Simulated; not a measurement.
Method: DFT PBE, scalar-relativistic, plane waves, PAW. The final run on the 2-atom cell used 420 eV, a Γ-centred 15×15×15 mesh, 0.10 eV smearing and no spin polarisation.

Energies over the elements count from the elements' standard structures at the same level, with no fitted energy shifts. The references include crystalline Hg.

Problem. Give a relaxed trial structure of a trigonal metal made of Hg and K, with a formation energy near −0.14 eV/atom and a density near 4.59 g/cm³, in a cell of 2 atoms. Its symmetry should be R-3m (No. 166).

Solution. KHg, space group R-3m (No. 166). K is surrounded by 6 Hg at 3.60 Å and 6 K at 4.45 Å; Hg has 6 K at 3.60 Å and 6 Hg at 4.45 Å.

```xyz
2
Lattice="2.2251 1.2847 5.0514 -2.2251 1.2847 5.0514 0.0000 -2.5693 5.0514" Properties=species:S:1:pos:R:3 pbc="T T T"
K     0.0000    0.0000    7.5770
Hg    0.0000    0.0000    0.0000
```

- Volume per atom: 43.32 Å³
- Density: 4.59 g/cm³
- Energy over the elements: −0.14 eV/atom
- Gap on the 15×15×15 mesh of the 2-atom cell: 0 eV (a metal)

The structure comes from a generated guess, relaxed at this level; another structure or a mixture of phases may lie lower. The answer needn't be unique; the calculation gave this one.

These runs have no spin–orbit coupling, which can matter for Hg. A structure relaxed within its symmetry needn't be a true minimum.

Wall time of the runs with 2 atoms in the input, where recorded: PBE single point, 3 s; PBE cell relaxation (2 runs), 70 s to 8.2 min each. They ran on one thread of Arm Neoverse V1. Launch command: `dft run input.yaml --threads 1 --pin off --max-ram 2048MiB --backend cpu --events-out ev --progress --plain --runs-dir out`. This isn't a like-for-like benchmark. The hosts were shared, so the times are rough. The program was a development build.
